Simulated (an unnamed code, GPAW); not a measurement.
## Photoemission of C(111) with CF3 on 25 % of the top atoms and H on the rest

What would XPS and angle-resolved spectra of C(111) with CF3 on 25 % of the top atoms and H on the rest look like?

Program: the unnamed code and GPAW 26.7.0. Level of theory: DFT, PBE, plane-wave PAW, default files, scalar-relativistic, in the first sound run; inputs show where later runs differ. Results are calculated unless marked as measured.

### Step 1. The structure

The cell holds 35 atoms: 3 F, 25 C and 7 H. Its edges and angles: a = 5.044 Å, b = 5.044 Å, c = 21.668 Å, α = 90.0°, β = 90.0°, γ = 60.0°. It derives from C. How the cell was made: terminated face; group: CF3; share of top atoms: 0.25; rest: H; oxygen in back bonds: 0; lower face: H. Regions: ad, 7 atoms (1 C, 3 F and 3 H); L1, 4 atoms (4 C); L2, 4 atoms (4 C); L3, 4 atoms (4 C); mid, 4 atoms (4 C); rest, 12 atoms (8 C and 4 H). Vacuum lies along c.

### Step 2. Relaxation

The cut or typed positions aren't at rest, and spectra shift with geometry, so the relaxation comes first. 12 atoms are held to stand for the bulk. A dipole correction cancels the field between unlike faces.

File input.yaml:

```yaml
crystal:
  lattice:
    - [5.044499777, 0.0, 0.0]
    - [2.5222498885, 4.3686649563, 0.0]
    - [0.0, 0.0, 21.6679089229]
  atoms:
    - { symbol: F, position: [5.7994e-05, 0.254204333, 0.676941599] }
    - { symbol: F, position: [0.745738392, 5.6556e-05, 0.676941599] }
    - { symbol: F, position: [0.254205771, 0.745739111, 0.676941599] }
    - { symbol: C, position: [0.0, 0.0, 0.655977878] }
    - { symbol: H, position: [0.5, 0.0, 0.635209838] }
    - { symbol: H, position: [0.0, 0.5, 0.635209838] }
    - { symbol: H, position: [0.5, 0.5, 0.635209838] }
    - { symbol: C, position: [0.0, 0.0, 0.588135614] }
    - { symbol: C, position: [0.5, 0.0, 0.588135614] }
    - { symbol: C, position: [0.0, 0.5, 0.588135614] }
    - { symbol: C, position: [0.5, 0.5, 0.588135614] }
    - { symbol: C, position: [0.833333333, 0.333333333, 0.564374572] }
    - { symbol: C, position: [0.333333333, 0.333333333, 0.564374572] }
    - { symbol: C, position: [0.833333333, 0.833333333, 0.564374572] }
    - { symbol: C, position: [0.333333333, 0.833333333, 0.564374572] }
    - { symbol: C, position: [0.833333333, 0.333333333, 0.493091445] }
    - { symbol: C, position: [0.333333333, 0.333333333, 0.493091445] }
    - { symbol: C, position: [0.833333333, 0.833333333, 0.493091445] }
    - { symbol: C, position: [0.333333333, 0.833333333, 0.493091445] }
    - { symbol: C, position: [0.166666667, 0.166666667, 0.469330402] }
    - { symbol: C, position: [0.666666667, 0.166666667, 0.469330402] }
    - { symbol: C, position: [0.166666667, 0.666666667, 0.469330402] }
    - { symbol: C, position: [0.666666667, 0.666666667, 0.469330402] }
    - { symbol: C, position: [0.166666667, 0.166666667, 0.398047275] }
    - { symbol: C, position: [0.666666667, 0.166666667, 0.398047275] }
    - { symbol: C, position: [0.166666667, 0.666666667, 0.398047275] }
    - { symbol: C, position: [0.666666667, 0.666666667, 0.398047275] }
    - { symbol: C, position: [0.0, 0.0, 0.374286233] }
    - { symbol: C, position: [0.5, 0.0, 0.374286233] }
    - { symbol: C, position: [0.0, 0.5, 0.374286233] }
    - { symbol: C, position: [0.5, 0.5, 0.374286233] }
    - { symbol: H, position: [0.0, 0.0, 0.323058401] }
    - { symbol: H, position: [0.5, 0.0, 0.323058401] }
    - { symbol: H, position: [0.0, 0.5, 0.323058401] }
    - { symbol: H, position: [0.5, 0.5, 0.323058401] }
kpoints:
  mp_grid: { grid: [6, 6, 1] }
scf:
  occupations: { method: fermi_dirac, width: 0.02 }
  n_extra_bands: 25
hamiltonian:
  xc: pbe
  pseudopotentials: { kind: paw }
output:
  forces: true
  write_potential: true
  volumetric_format: []
efield:
  axis: 3
  dipole_correction: true
relax:
  f_tol: 0.03
  max_steps: 70
  constraints: [{ sites: [23, 24, 25, 26, 27, 28, 29, 30, 31, 32, 33, 34] }]
```

Launch:

```console
dft run input.yaml --threads 8 --pin off --max-ram 24576MiB --backend cpu --events-out ev --progress --plain --runs-dir out
```

Numbers of over 12 decimals in the logs are rounded to 6 here.

Log:

```text
Warning: the atoms were moved onto the symmetric positions of the space group found under crystal.symmetry.tolerance 1.0e-5 (fractional; no operation is sought that the atoms, as they stand in a round, miss by more than twice it, and no atom is moved by as much as it), and the run uses the moved positions. Before a round's move an operation carried an atom to 1.20e-5 Å from where it should land, the largest such dist [...]
scf.n_extra_bands = 25 over 64 filled bands (N_el = 128.0): the run solves 89 bands
Engine: dft, aarch64-unknown-linux-gnu
Pseudopotentials: kind: paw
Pseudopotential: F, paw, valence charge 7, recommended cutoff 420 eV (normal), F.paw
Pseudopotential: C, paw, valence charge 4, recommended cutoff 420 eV (normal), C.paw
Pseudopotential: H, paw, valence charge 1, recommended cutoff 420 eV (normal), H.paw
Functional definition: PBE
  parameter kappa = 0.804
  parameter beta = 0.066725
  exchange = pbe_x(kappa = kappa, mu = beta*pi^2/3)
  correlation = pbe_c(beta = beta)
Crystal: 35 atoms, lattice volume = 477.512 Å³
Basis set: ecut = 420 eV, 9415 PW (Γ), exchange–correlation on 72×72×300 points (8 copies of the dense FFT grid, shifted against one another)
Bands: 89, of which v1, the nominal top of the filled ones, is band 64 counted from 1 (63 counted from 0)
Symmetry: 3 space group operations
Space group: P3 (ITA 143), of the structure as read, at distance tolerance 7.8e-5 Å
k-points: 8 of 36 (time reversal used)
Non-local potential: F, projectors of the file, l = 0: 2, l = 1: 2, l = 2: 1
Non-local potential: C, projectors of the file, l = 0: 2, l = 1: 2, l = 2: 1
Non-local potential: H, projectors of the file, l = 0: 2, l = 1: 1
PAW form: soft (Blöchl's): semilocal exchange-correlation on the pseudo side does not see the compensation charge
PAW one-centre angular grid: F, 110 points (default); XC on 64 Gauss nodes
PAW one-centre angular grid: C, 110 points (default); XC on 64 Gauss nodes
PAW one-centre angular grid: H, 110 points (default); XC on 64 Gauss nodes
Initial density: superposition of atomic densities (neutral atoms: chi_scale 0, normalization atom), corrected by the library's trained network
Initial wavefunctions: pseudopotential atomic-orbital guess
Functional: x = pbe(κ = 0.804, μ = 0.219515), c = pbe(β = 0.066725)
SCF iter   1: F=—  HF=-8803.847489 eV  |F-HF|=—  |Δ(HF+E_count)|=         —  Δρ=5.70e-3  dr2=3.11e-1  ethr=1.77e-3  p=0.071 e·Å  D=2.67e-2 V/Å  ΔV_dip=-0.58 eV  dr2_dipole=8.32e-2  V_vac-E_F(+/−)=2.44/3.01 eV  ⟨swp⟩=17.5  Hψ=6093  notcnv=0  defer=64
efield: sawtooth ramp at fractional position 0.9500 (placed from the atoms, in the widest stretch of the axis that holds none; the zero of the levels goes with the place), width 0.1000; the density the first Hamiltonian is built on has a dipole p = 0.071 e·Å; the dipole correction subtracts the counter field D = 2.67e-2 V/Å, which shifts the + side's vacuum level by -0.58 eV against the − side's; the planar-averaged density in the ramp window peaks in size at 1.4e-4 e/Å³
preconditioner: auto → Resta (q_TF=auto, 2.191 Å⁻¹)  ε∞=2.4  [insulator: Δε(μ)=3.461 eV  Ē_g=15.982 eV  σ=0.020 eV  W_gap=1.00  n_scr=80 (ndim 8)  ℏωp=19.1 eV  f_vac=0.553  D(μ)=0.00/eV (n_scr^D=0)  ε∞_Penn≈2.4  vacuum switching on, ρ_ref=1.9e-2 e/Å³]
SCF iter   2: F=—  HF=-8803.770728 eV  |F-HF|=—  |Δ(HF+E_count)|=   7.68e-2  Δρ=3.20e-3  dr2=3.85e-2  ethr=2.43e-4  p=-0.083 e·Å  D=-3.16e-2 V/Å  ΔV_dip=0.68 eV  dr2_dipole=3.28e-3  V_vac-E_F(+/−)=3.13/2.45 eV  ⟨swp⟩=4.1  Hψ=1351  notcnv=0  defer=149
SCF iter   3: F=—  HF=-8803.764922 eV  |F-HF|=—  |Δ(HF+E_count)|=   5.81e-3  Δρ=1.46e-3  dr2=7.86e-3  ethr=3.01e-5  p=-0.061 e·Å  D=-2.33e-2 V/Å  ΔV_dip=0.50 eV  dr2_dipole=4.92e-5  V_vac-E_F(+/−)=2.90/2.40 eV  ⟨swp⟩=4.4  Hψ=1143  notcnv=0  defer=149
SCF iter   4: F=—  HF=-8803.764230 eV  |F-HF|=—  |Δ(HF+E_count)|=   6.92e-4  Δρ=2.19e-4  dr2=1.89e-4  ethr=6.14e-6  p=-0.069 e·Å  D=-2.61e-2 V/Å  ΔV_dip=0.57 eV  dr2_dipole=2.62e-7  V_vac-E_F(+/−)=2.82/2.25 eV  ⟨swp⟩=3.8  Hψ=1244  notcnv=0  defer=154
SCF iter   5: F=—  HF=-8803.764275 eV  |F-HF|=—  |Δ(HF+E_count)|=   4.47e-5  Δρ=8.56e-5  dr2=2.86e-5  ethr=1.48e-7  p=-0.069 e·Å  D=-2.61e-2 V/Å  ΔV_dip=0.56 eV  dr2_dipole=2.01e-9  V_vac-E_F(+/−)=2.81/2.24 eV  ⟨swp⟩=2.5  Hψ=1112  notcnv=0  defer=154
SCF iter   6: F=-8803.764276 eV  HF=-8803.764278 eV  |F-HF|=1.44e-6  |Δ(HF+E_count)|=   2.72e-6  Δρ=3.33e-5  dr2=3.38e-6  ethr=1.76e-8  p=-0.069 e·Å  D=-2.60e-2 V/Å  ΔV_dip=0.56 eV  dr2_dipole=9.83e-14  V_vac-E_F(+/−)=2.81/2.24 eV  ⟨swp⟩=12.0  Hψ=6933  notcnv=0
SCF 1 converged in 6 iterations: F = -8803.764276 eV  dr2 = 3.38e-6
  greatest PAW one-centre occupation: 0.937 electrons in one spin orbital (limit 2), on the F atom at site 2 (counted from 0), in its partial waves of l = 0
relax step   1: F+E_penalty+E_count = -8803.76427620 eV  Δ(F+E_penalty+E_count) = +0.000e0 eV  max|allowed force component| = 4.252e0 eV/Å  Δτ_max = 0.0000 Å  (6 SCF iters, dr2 threshold 2.25e-5 eV, accepted)
Initial density: handed on by an earlier stage of this run
Initial wavefunctions: those handed on with the density
iter 1 solved again at ethr=3.28e-4 eV; its pass at ethr=3.10e-3 eV (dr2=4.19e-1 eV) is discarded
SCF iter   1: F=—  HF=-8805.658173 eV  |F-HF|=—  |Δ(HF+E_count)|=         —  Δρ=1.90e-2  dr2=4.36e-1  ethr=3.28e-4  p=-0.069 e·Å  D=-2.60e-2 V/Å  ΔV_dip=0.56 eV  dr2_dipole=7.68e-3  V_vac-E_F(+/−)=2.82/2.26 eV  ⟨swp⟩=2.0  Hψ=3414  notcnv=0  defer=136
efield: sawtooth ramp at fractional position 0.9500 (handed on by an earlier solve), width 0.1000; the density the first Hamiltonian is built on has a dipole p = -0.069 e·Å; the dipole correction subtracts the counter field D = -2.60e-2 V/Å, which shifts the + side's vacuum level by +0.56 eV against the − side's; the planar-averaged density in the ramp window peaks in size at 2.5e-6 e/Å³
preconditioner: auto → Resta (q_TF=auto, 2.191 Å⁻¹)  ε∞=2.5  [insulator: Δε(μ)=2.928 eV  Ē_g=15.745 eV  σ=0.020 eV  W_gap=1.00  n_scr=80 (ndim 8)  ℏωp=19.1 eV  f_vac=0.550  D(μ)=0.00/eV (n_scr^D=0)  ε∞_Penn≈2.5  vacuum switching on, ρ_ref=1.8e-2 e/Å³]
SCF iter   2: F=—  HF=-8805.634989 eV  |F-HF|=—  |Δ(HF+E_count)|=   2.32e-2  Δρ=9.33e-3  dr2=8.19e-2  ethr=3.28e-4  p=-0.116 e·Å  D=-4.38e-2 V/Å  ΔV_dip=0.95 eV  dr2_dipole=1.95e-3  V_vac-E_F(+/−)=3.21/2.26 eV  ⟨swp⟩=3.0  Hψ=1002  notcnv=0  defer=136
[...]
SCF iter   3: F=—  HF=-8806.136343 eV  |F-HF|=—  |Δ(HF+E_count)|=   1.83e-7  Δρ=7.83e-6  dr2=1.16e-7  ethr=5.46e-10  p=-0.185 e·Å  D=-7.01e-2 V/Å  ΔV_dip=1.52 eV  dr2_dipole=1.70e-9  V_vac-E_F(+/−)=3.77/2.25 eV  ⟨swp⟩=2.0  Hψ=1058  notcnv=0  defer=151
SCF iter   4: F=-8806.136343 eV  HF=-8806.136343 eV  |F-HF|=3.77e-9  |Δ(HF+E_count)|=   7.09e-8  Δρ=1.46e-6  dr2=5.25e-9  ethr=7.81e-11  p=-0.185 e·Å  D=-7.01e-2 V/Å  ΔV_dip=1.52 eV  dr2_dipole=3.42e-12  V_vac-E_F(+/−)=3.77/2.25 eV  ⟨swp⟩=10.0  Hψ=5081  notcnv=0
SCF 11 converged in 4 iterations: F = -8806.136343 eV  dr2 = 5.25e-9
relax step  11: F+E_penalty+E_count = -8806.13634268 eV  Δ(F+E_penalty+E_count) = -1.971e-6 eV  max|allowed force component| = 2.491e-2 eV/Å  Δτ_max = 0.0000 Å  (4 SCF iters, accepted)
NSCF: frozen V_eff on 8 k-points
the band table was solved once a step of the walk had ended and its energy, with any forces and stress, was formed, with the checks that follow a solve (5139 applications of the Hamiltonian). They found nothing against the state; the energy, forces and stress were not computed again (output.eigenvalues in the input reference)
WARN: The output density's exchange-correlation potential varies sharply where the density is thin. Do not read a vacuum level from v_tot or v_xc, or from such a field of the output density. On a cell that repeats whose density bears no net charge and no dipole along the vacuum's axis use v_es (v_loc + v_h of the components); under efield.dipole_correction with no amplitude use v_es + v_field, which holds any externa [...]
SCF converged after 4 iterations
Free energy (F): -8806.136343 eV
Harris-Foulkes:  -8806.136343 eV  (|F-HF|=3.77e-9)
Internal energy: -8806.136343 eV  (E = F + TS)
E sigma→0 (E₀):  -8806.136343 eV
Fermi energy:    2.993420 eV
Dipole field:    D = -0.070081 V/Å  (p = -0.184936 e·Å, saw-weighted, corrected)
Work function:   Φ+ = 3.7724 eV   Φ− = 2.2536 eV
Levels:          The Fermi level and band energies are counted from a zero that moves with the ramp; work functions are not
--- Per-component energies (eV) ---
  E_band       = -971.420489
  E_kinetic    = 3016.038761
  E_local      = -92538.266425  (includes V_loc(G=0)·N_el)
  E_nonlocal   = 898.665228
  E_hartree    = 44956.136616
  E_xc         = -1516.477457
  E_vxc        = -1894.787737  (∫ρ·V_xc dr)
  E_paw        = -3085.811236  (= ΣΔE_a)
  E_vpaw       = -369.336919  (= ΣTr[D̂ρ^β])
  E_aug_tail   = -0.003354  (compensation charges beyond the density's cutoff)
  E_efield     = 0.006480  (sawtooth field / dipole correction)
  E_vefield    = 3.994640  (∫n·V_field dr)
  E_ewald      = 39463.575045
  E_smearing   = -0.000000  (= −TS)
  E_closure    = -0.000000  (closes the sum)
  Σ components = -8806.136343   (vs F -8806.136343, Δ=0.00e0)
--- Forces (eV/Å), atoms counted from 1 ---
  atom   1  F      0.00395334    -0.00226635     0.00988818
  atom   2  F     -0.00001395     0.00455687     0.00988818
  atom   3  F     -0.00393939    -0.00229052     0.00988818
  atom   4  C      0.00000000    -0.00000000    -0.02491034
  atom   5  H      0.00034591     0.00172085    -0.00362956
  atom   6  H      0.00131735    -0.00116000    -0.00362956
  atom   7  H     -0.00166326    -0.00056086    -0.00362956
  atom   8  C     -0.00000000     0.00000000    -0.00785322
  atom   9  C      0.00363162    -0.02023055    -0.01052899
  atom  10  C     -0.01933598     0.00697020    -0.01052899
  atom  11  C      0.01570436     0.01326035    -0.01052899
  atom  12  C      0.00259867    -0.01181161     0.00563267
  atom  13  C      0.00000000    -0.00000000     0.00488051
  atom  14  C      0.00892982     0.00815632     0.00563267
  atom  15  C     -0.01152849     0.00365529     0.00563267
  atom  16  C     -0.00070140     0.01046839     0.00812603
  atom  17  C      0.00000000     0.00000000     0.01053387
  atom  18  C     -0.00871520    -0.00584163     0.00812603
  atom  19  C      0.00941659    -0.00462677     0.00812603
  atom  20  C     -0.00171104     0.00345963    -0.01419581
  atom  21  C     -0.00214060    -0.00321162    -0.01419581
  atom  22  C      0.00385164    -0.00024801    -0.01419581
  atom  23  C     -0.00000000    -0.00000000    -0.01026097
  atom  24  C     -0.02877714    -0.01852160    -0.95137053
  atom  25  C      0.03042874    -0.01566094    -0.95137053
  atom  26  C     -0.00165160     0.03418253    -0.95137053
  atom  27  C     -0.00000000     0.00000000    -0.68133103
  atom  28  C      0.00000000    -0.00000000     0.73360134
  atom  29  C     -0.00003219     0.00324851     0.80106451
  atom  30  C      0.00282939    -0.00159638     0.80106451
  atom  31  C     -0.00279720    -0.00165214     0.80106451
  atom  32  H      0.00000000     0.00000000     0.10761844
  atom  33  H      0.00017743    -0.00640108     0.11091957
  atom  34  H     -0.00563221     0.00304688     0.11091957
  atom  35  H      0.00545478     0.00335419     0.11091957
  max |Σ_I F_I| component: 3.20e-6 eV/Å
--- Band table (eV; the first three rows and the last of 8) ---
  k-point 0: bands = [... 60 lower, 0.4651, 0.4651, 1.5244, 1.5244, 4.4486, 5.8849, 6.2762, 6.9764, ... 21 higher]
  k-point 1: bands = [... 60 lower, 0.1546, 0.2268, 0.8117, 1.2651, 4.6142, 6.1005, 6.4062, 6.7458, ... 21 higher]
  k-point 2: bands = [... 60 lower, -0.8167, -0.5814, 0.1109, 0.6109, 5.0945, 6.5042, 6.7270, 6.8314, ... 21 higher]
  k-point 7: bands = [... 60 lower, -2.1344, -0.3428, -0.1843, -0.0933, 6.3765, 6.3830, 6.3865, 7.1503, ... 21 higher]
--- Relaxed structure (11 steps of the walk, 10 accepted, 0 SCFs on fresh bases) ---
  F+E_penalty+E_count = -8806.13634268 eV   max|allowed force component| = 2.491e-2 eV/Å
  atoms:
    - { symbol: F, position: [0.139827, 0.142984, 0.693097] }
    - { symbol: F, position: [0.717190, 0.139827, 0.693097] }
    - { symbol: F, position: [0.142984, 0.717190, 0.693097] }
    - { symbol: C, position: [-1.8424880083934022e-17, 0, 0.666764] }
    - { symbol: H, position: [0.502520, -0.00555512, 0.636501] }
    - { symbol: H, position: [-0.00555512, 0.503036, 0.636501] }
    - { symbol: H, position: [0.503036, 0.502520, 0.636501] }
    - { symbol: C, position: [-2.3353492492631737e-17, 0, 0.591170] }
    - { symbol: C, position: [0.500377, -0.000952951, 0.586452] }
    - { symbol: C, position: [-0.000952951, 0.500576, 0.586452] }
    - { symbol: C, position: [0.500576, 0.500377, 0.586452] }
    - { symbol: C, position: [0.833471, 0.333145, 0.565016] }
    - { symbol: C, position: [0.333333, 0.333333, 0.564178] }
    - { symbol: C, position: [0.833384, 0.833471, 0.565016] }
    - { symbol: C, position: [0.333145, 0.833384, 0.565016] }
    - { symbol: C, position: [0.834705, 0.330666, 0.493281] }
    - { symbol: C, position: [0.333333, 0.333333, 0.492876] }
    - { symbol: C, position: [0.834629, 0.834705, 0.493281] }
    - { symbol: C, position: [0.330666, 0.834629, 0.493281] }
    - { symbol: C, position: [0.166623, 0.166551, 0.469253] }
    - { symbol: C, position: [0.666826, 0.166623, 0.469253] }
    - { symbol: C, position: [0.166551, 0.666826, 0.469253] }
    - { symbol: C, position: [0.666667, 0.666667, 0.469999] }
    - { symbol: C, position: [0.166667, 0.166667, 0.398047275] }
    - { symbol: C, position: [0.666667, 0.166667, 0.398047275] }
    - { symbol: C, position: [0.166667, 0.666667, 0.398047275] }
    - { symbol: C, position: [0.666667, 0.666667, 0.398047275] }
    - { symbol: C, position: [-2.5283165851932416e-17, 0.0, 0.374286233] }
    - { symbol: C, position: [0.5, 0.0, 0.374286233] }
    - { symbol: C, position: [-5.551115123125783e-17, 0.5, 0.374286233] }
    - { symbol: C, position: [0.500000, 0.5, 0.374286233] }
    - { symbol: H, position: [-2.5283165851932416e-17, 0.0, 0.323058401] }
    - { symbol: H, position: [0.5, 0.0, 0.323058401] }
    - { symbol: H, position: [-5.551115123125783e-17, 0.5, 0.323058401] }
    - { symbol: H, position: [0.500000, 0.5, 0.323058401] }
```

The job ended after 49 s (8 threads of Arm Neoverse V1, shared host; peak memory 1.8 GiB).

Step by step:

```
step  energy less that of the first step (eV)  largest force component (eV/Å)
   1                                   0.0000                          4.2524
   2                                  -1.8825                          1.3688
   3                                  -2.2081                          1.1011
   4                                  -1.9411                          3.4470
   5                                  -2.2489                          0.1155
   6                                  -2.2509                          0.0417
   7                                  -2.2590                          0.6008
   8                                  -2.3294                          0.2770
   9                                  -2.3687                          0.1896
  10                                  -2.3721                          0.0247
  11                                  -2.3721                          0.0249
```

Relaxation step 4 was tried and not accepted.

The run keeps the 3 symmetry operations that it works with, so distortions that break them were not tested.

The atoms that moved most (Å):

```
atom      dx      dy     dz  length
  F3  -0.633  -0.125  0.350   0.734
  F2   0.209   0.611  0.350   0.734
  F1   0.425  -0.486  0.350   0.734
  C4   0.000   0.000  0.234   0.234
  C8   0.000   0.000  0.066   0.066
  H6  -0.020   0.013  0.028   0.037
  H7   0.022   0.011  0.028   0.037
  H5  -0.001  -0.024  0.028   0.037
```

This step gave:

- free energy: -8806.1363 eV
- Fermi energy: 2.993 eV
- symmetry operations: 3
- gap on the k-mesh: 2.924 eV
- ionisation potential, upper face: 5.241 eV
- upper vacuum level less the lowest empty level (Kohn–Sham affinity): 2.317 eV
- ionisation potential, lower face: 3.723 eV

The relaxation ends 68 meV an atom lower, with a largest force component of 0.025 eV/Å on the free atoms.

(Continued in part 2 of 4.)

[Logs are printed without paths, hosts, clocks, repeated set-up lines and the standing remarks that a program may print on its own settings, such as how far it seeks lower states.]

[Hosts, paths, dates, database ids (printed as entryN), source tags and the programs' standing remarks are cut or masked in the printed files.]

[Maps of the electrostatic potential energy from the unnamed code leave out the sawtooth potential of an applied field or a dipole correction, so their vacuum need not be flat; work functions include it.]
